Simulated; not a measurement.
Level of theory: DFT PBE, scalar-relativistic, plane waves, PAW. Settings: cutoff 420 eV, Γ-centred meshes spaced at most about 0.3 Å⁻¹, and about 0.25 Å⁻¹ or finer for metals (2π included), Gaussian smearing. No spin polarisation.

Each guess is relaxed in cell and atoms at zero pressure, on a coarse mesh first where it starts far from rest and then on a converged one. The steps can't lower the symmetry of the start, but it can rise. Energies are static (0 K, no zero-point motion).

Two unrelaxed guesses for InGe3S2:

A.

```cif
data_structure
_symmetry_space_group_name_H-M 'Cmmm'
_symmetry_Int_Tables_number 65
_cell_length_a 5.6390
_cell_length_b 9.4880
_cell_length_c 4.4483
_cell_angle_alpha 90.000
_cell_angle_beta 90.000
_cell_angle_gamma 90.000
_cell_volume 238.00
loop_
_atom_site_label
_atom_site_type_symbol
_atom_site_symmetry_multiplicity
_atom_site_Wyckoff_symbol
_atom_site_fract_x
_atom_site_fract_y
_atom_site_fract_z
_atom_site_occupancy
In1 In 2 b 0.50000 0.00000 0.00000 1
Ge1 Ge 4 i 0.50000 0.33760 0.00000 1
Ge2 Ge 2 d 0.00000 0.00000 0.50000 1
S1 S 4 f 0.25000 0.25000 0.50000 1
```

B.

```cif
data_structure
_symmetry_space_group_name_H-M 'I4/mmm'
_symmetry_Int_Tables_number 139
_cell_length_a 6.6235
_cell_length_b 6.6235
_cell_length_c 6.8508
_cell_angle_alpha 90.000
_cell_angle_beta 90.000
_cell_angle_gamma 90.000
_cell_volume 300.54
loop_
_atom_site_label
_atom_site_type_symbol
_atom_site_symmetry_multiplicity
_atom_site_Wyckoff_symbol
_atom_site_fract_x
_atom_site_fract_y
_atom_site_fract_z
_atom_site_occupancy
In1 In 2 b 0.00000 0.00000 0.50000 1
Ge1 Ge 4 c 0.00000 0.50000 0.00000 1
Ge2 Ge 2 a 0.00000 0.00000 0.00000 1
S1 S 4 d 0.00000 0.50000 0.25000 1
```

Task: Do they relax into the same structure? If not, which is lower?

Result: No. A ends lower, by 150 meV/atom. A: Cmmm at 19.8 Å³/atom → Cmmm at 23.2 Å³/atom; B: I4/mmm at 25.0 Å³/atom → I4/mmm at 24.7 Å³/atom. Counting Ge or S atoms around In (for each partner element, those within 1.25 times its shortest distance or 1.15 times the sum of covalent radii, where it is the nearest in units of that sum or under 1.3), the end of A has In 2 and the end of B has In 4. End of A. Conventional cell: a = 7.498 Å, b = 9.975 Å, c = 3.719 Å. In is surrounded by 2 Ge at 2.83 Å; Ge on a site of symmetry m2m has 4 S at 2.66 Å, 1 In at 2.83 Å and 2 Ge at 2.85 Å; S is surrounded by 4 Ge at 2.66 Å and 2 Ge at 3.12 Å; 1 more site not described. End of B. Conventional cell: a = 5.543 Å, c = 9.631 Å. In is surrounded by 4 Ge at 2.77 Å; Ge on a site of symmetry mmm has 2 S at 2.41 Å, 2 Ge at 2.77 Å and 2 In at 2.77 Å; S has 2 Ge at 2.41 Å; 1 more site not described.

Ends held by symmetry can be saddle points. Neither end is the lowest form computed: that has space group P-3m1 (No. 164) and lies 119 meV/atom below the better end. Even the lowest of the cells shown lies +0.15 eV/atom against the elements. In Cmmm, I4/mmm an odd number of electrons in the primitive cell allows no gap without spin; a larger cell or a magnetic state could open one. Some candidate types were left out of the draw beforehand, so a known form may be missing.
